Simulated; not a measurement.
MgSe in the h-MgO-type structure, relaxed with r2SCAN, was run under altered settings. All numbers are computed, without spin polarisation but where a row says otherwise.

```xyz
4
Lattice="4.5029 0.0000 0.0000 -2.2515 3.8996 0.0000 0.0000 0.0000 5.5984" Properties=species:S:1:pos:R:3 pbc="T T T"
Mg    0.0000    2.5998    1.3996
Mg    2.2515    1.2999    4.1988
Se    2.2515    1.2999    1.3996
Se    0.0000    2.5998    4.1988
```

The base run's other keys:
```yaml
kpoints:
  mp_grid: { grid: [6, 6, 2] }
hamiltonian:
  xc: hse06
scf:
  occupations: { method: fixed }
  n_extra_bands: 5
```

It takes 13 iterations with 1885 plane waves at 420 eV and 14 k points, and leaves a mean stress of +0.08 GPa. The gap over this mesh is 2.917 eV. It ran on 4 threads of Arm Neoverse N1, on a shared host.

Outcomes, with energy and stress as changes against the base:
```csv
setting,outcome,ΔF (meV/atom),Δ mean stress (GPa),gap on the mesh (eV),iterations,wall time
"PBE hybrid, exx coeff 0.05, omega 0.5 1/Å",converged,–,+1.0,2.116,9,26 s
hamiltonian.xc: r2scan50 (cutoff then 500 eV),converged,–,-1.1,5.337,15,54 s
scf.occupations: cold 0.001,converged,0.0,0.0,2.917,12,29 s
```
A dash marks a value that wasn't obtained or can't be compared. Stress is positive in compression. The base took 29 s. The base's mesh is coarse for a hybrid, so its own values aren't converged.

- PBE hybrid, exx coeff 0.05, omega 0.5 1/Å. That is 5 % exact exchange, screened with ω = 0.5 1/Å, against HSE06's 25 % screened at 0.208 1/Å. The mean stress moves by +1.0 GPa and the gap on the mesh by -0.801 eV (to 2.116). Totals of different functionals aren't comparable.
- hamiltonian.xc: r2scan50. The cutoff follows the functional, from 420 to 500 eV. The mean stress moves by -1.1 GPa and the gap on the mesh by +2.420 eV (to 5.337). It's another functional on the same cell, so totals aren't comparable.

Within 1 meV an atom, 0.1 GPa and 0.005 eV of the base stay: scf.occupations: cold 0.001.

Spin-orbit coupling is left out.

The stress of a hybrid is loosely converged in these runs.

The meshes of the hybrids are coarse, so their gaps aren't converged to the digits shown.
